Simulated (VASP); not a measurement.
A run of VASP 6.6.1 is set up as follows.

The input INCAR:

```
ALGO     = Fast           # electronic algorithm
DIPOL    = 0.5 0.5 0.500
EDIFF    = 1E-6           # SCF threshold, eV
ENCUT    = 520            # plane-wave cutoff, eV
GGA      = PE             # functional
IDIPOL   = 3            
ISIF     = 2              # what is computed and relaxed
ISMEAR   = 0              # smearing method
IVDW     = 12             # dispersion correction
LASPH    = True           # aspherical terms in the spheres
LCHARG   = False          # write CHGCAR
LDIPOL   = True         
LREAL    = False          # projectors in reciprocal space
LWAVE    = False          # write WAVECAR
NBANDS   = 20             # bands
NELM     = 100            # most SCF steps
PREC     = Accurate       # precision mode
SIGMA    = 0.1            # smearing width, eV
```

KPOINTS

```
k-points
0
Gamma
  15 15 1
```

Contents of POSCAR:

```
NbTe2
1.0
    3.5942020405      0.0000000000      0.0000000000
   -1.7971010203      3.1126702734      0.0000000000
    0.0000000000      0.0000000000     32.0000000000
Nb Te
1 2
Direct
    0.0000000000      0.0000000000      0.5000000000
    0.3333333333      0.6666666667      0.5586399659
    0.6666666667      0.3333333333      0.4413600341
```

Potentials or basis: VASP PAW PBE potentials, release 64 (Nb_sv, Te).

Command:

```console
$ cat potpaw_PBE.64/Nb_sv/POTCAR potpaw_PBE.64/Te/POTCAR > POTCAR
$ mpirun -np 1 vasp_std > vasp.out
```

Question: What does it give for the band gap on the k mesh?

Answer: None (metal or under the smearing width).

Question: Predict the largest force.

Answer: 0.008 eV/Å.

Question: Predict the dispersion energy per atom.

Answer: -0.396 eV.

Forces in eV/Å, atoms in the order of the input:
```
Nb   0.000  0.000  0.000
Te   0.000  0.000 -0.008
Te   0.000  0.000  0.008
```

Spin-orbit coupling is left out, which matters for the levels of Te.

Run time: the PBE+D3(BJ) single point behind this (3 atoms in its input) needed 3.8 min (wall time) on one MPI rank of Intel Xeon 6975P-C (Granite Rapids). The host was shared, so the time is rough.
